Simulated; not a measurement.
Structure: an ordered 8-atom cell of Al₃InSb₄ on the zincblende lattice (R3m), at its r2SCAN minimum. Space group R3m (No. 160), trigonal; conventional cell a = 4.434 Å, c = 43.448 Å, 30.82 Å³ an atom. Al is surrounded by 4 Sb at 2.66–2.70 Å; Al is surrounded by 4 Sb at 2.68–2.70 Å; In is surrounded by 4 Sb at 2.77–2.83 Å; Sb is surrounded by 4 Al at 2.68–2.70 Å; Sb is surrounded by 3 Al at 2.70 Å and 1 In at 2.83 Å; Sb is surrounded by 1 Al at 2.66 Å and 3 In at 2.77 Å.

```cif
data_structure
_symmetry_space_group_name_H-M 'R3m:H'
_symmetry_Int_Tables_number 160
_cell_length_a 4.4340
_cell_length_b 4.4340
_cell_length_c 43.4485
_cell_angle_alpha 90.000
_cell_angle_beta 90.000
_cell_angle_gamma 120.000
_cell_volume 739.78
loop_
_atom_site_label
_atom_site_type_symbol
_atom_site_symmetry_multiplicity
_atom_site_Wyckoff_symbol
_atom_site_fract_x
_atom_site_fract_y
_atom_site_fract_z
_atom_site_occupancy
Al1 Al 3 a 0.00000 0.00000 0.00201 1
Al2 Al 3 a 0.66667 0.33333 0.08337 1
Al3 Al 3 a 0.33333 0.66667 0.16488 1
In1 In 3 a 0.00000 0.00000 0.24954 1
Sb1 Sb 3 a 0.66667 0.33333 0.02175 1
Sb2 Sb 3 a 0.33333 0.66667 0.10321 1
Sb3 Sb 3 a 0.00000 0.00000 0.18446 1
Sb4 Sb 3 a 0.66667 0.33333 0.27410 1
```

4 runs of the program on this cell differ in the functional (and in the settings that go with it). Levels are in eV from each run's valence top; v1 is the last filled band, c1 the first empty one.

Run A, mean stress -0.2 GPa (compression positive):
```tsv
point	v2	v1	c1	c2
Γ	0.00	0.00	2.10	2.13
T	-0.06	-0.06	2.12	2.36
H₂	-2.04	-1.97	2.98	3.16
L	-1.59	-1.30	2.30	2.58
```

Run B, mean stress -0.1 GPa (compression positive):
```tsv
point	v2	v1	c1	c2
Γ	0.00	0.00	1.45	1.51
T	-0.06	-0.06	1.48	1.72
H₂	-2.00	-1.94	2.33	2.51
L	-1.56	-1.27	1.65	1.93
```

Run C, mean stress +1.3 GPa (compression positive):
```tsv
point	v2	v1	c1	c2
Γ	0.00	0.00	0.75	0.84
T	-0.06	-0.06	0.85	1.07
H₂	-1.86	-1.81	1.74	1.93
L	-1.44	-1.17	1.11	1.37
```

Run D, mean stress 0.0 GPa (compression positive):
```tsv
point	v2	v1	c1	c2
Γ	0.00	0.00	1.20	1.27
T	-0.06	-0.06	1.22	1.44
H₂	-1.93	-1.88	2.01	2.22
L	-1.50	-1.22	1.36	1.64
```

Question: Match the runs to PBE, r2SCAN, HSE06, PBE0.

Answer: A is PBE0, B is HSE06, C is PBE, D is r2SCAN. In order of the gap: PBE 0.75, r2SCAN 1.16, HSE06 1.44, PBE0 2.06 eV.

The calculation is spin-unpolarised, and the structure need not be a phase that has been made.

No spin-orbit coupling is included; it can move band edges with weight on the heavy atoms by tenths of an eV.

The program warns that its thresholds are loose for a hybrid's stress.

Wall time of the runs with 8 atoms in the input: PBE band structure, 7.8 s; r2SCAN single point, 9.7 s; PBE relaxation, 23 s; r2SCAN relaxation, 45 s; PBE0 single point, 2.9 min; HSE06 single point, 3.1 min. They ran on 4 threads of Intel Xeon 6975P-C (Granite Rapids). Launch command: `dft run input.yaml --threads 4 --pin off --max-ram 6451MiB --backend cpu --events-out ev --progress --plain --runs-dir out`. This isn't a like-for-like benchmark. The hosts were shared with other jobs. The program was a development build.
